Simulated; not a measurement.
# 73Ge nuclear quadrupole resonance in TiGe2 at a changed volume

Cell: a structure deposited in the COD, relaxed with PBE at fixed cell and then changed (volume scaled by 1.04, ions relaxed).

Space group Fddd:1 (No. 70); a = 5.0962, b = 8.7071, c = 8.9806 Å.

| site | Wyckoff | site symmetry | x | y | z |
| --- | --- | --- | --- | --- | --- |
| Ti | 8a | 222 | 0.0000 | 0.0000 | 0.0000 |
| Ge | 16g | ..2 | 0.5000 | 0.5000 | 0.6704 |

One atom of each set is listed; the run and its k-mesh use a cell of 6 atoms with edges of 6.25, 5.16, 5.04 Å.

The numbers come from a DFT calculation (PBE, plane waves and PAW, scalar-relativistic, 420 eV cutoff, Γ-centred 12×12×12 k-points, Fermi–Dirac smearing 0.05 eV).

73Ge: I = 9/2, Q = -196.0 mb (year-2017 value). Static lattice, zero field.

Problem. The simulated lines lie at 3.55, 4.45, 6.98, 8.00, 9.38 MHz. What are |C_Q|, η and |V_zz| at Ge?

Solution. For I = 9/2 and η = 0 the lines are |C_Q|/24 times 1, 2, 3 and 4; η shifts the lowest up most. At large η the states mix, and weaker lines appear at sums of the main ones; lines under 5 % of the strongest are left out. Here |C_Q| = 56.6 MHz, η = 0.27 and |V_zz| = 11.95 × 10²¹ V/m². The calculation gives V_zz negative; the lines don't show the sign. The site has 5 Ti at 2.62–2.97 Å, 9 Ge at 2.65–3.38 Å.

The run finds no gap above 0.1 eV (a metal, or nearly one), so the gradients can move by 10 % or more with the k-mesh.

The run behind this (6 atoms in its input) took 1.9 min of wall time on one thread of Intel Xeon Platinum 8488C (Sapphire Rapids), with a peak memory of 1.4 GiB. The command was `dft run input.yaml --threads 1 --pin off --max-ram 3072MiB --backend cpu --events-out ev --progress --plain --runs-dir out`. The host was shared, so the time is rough. The program was a development build.
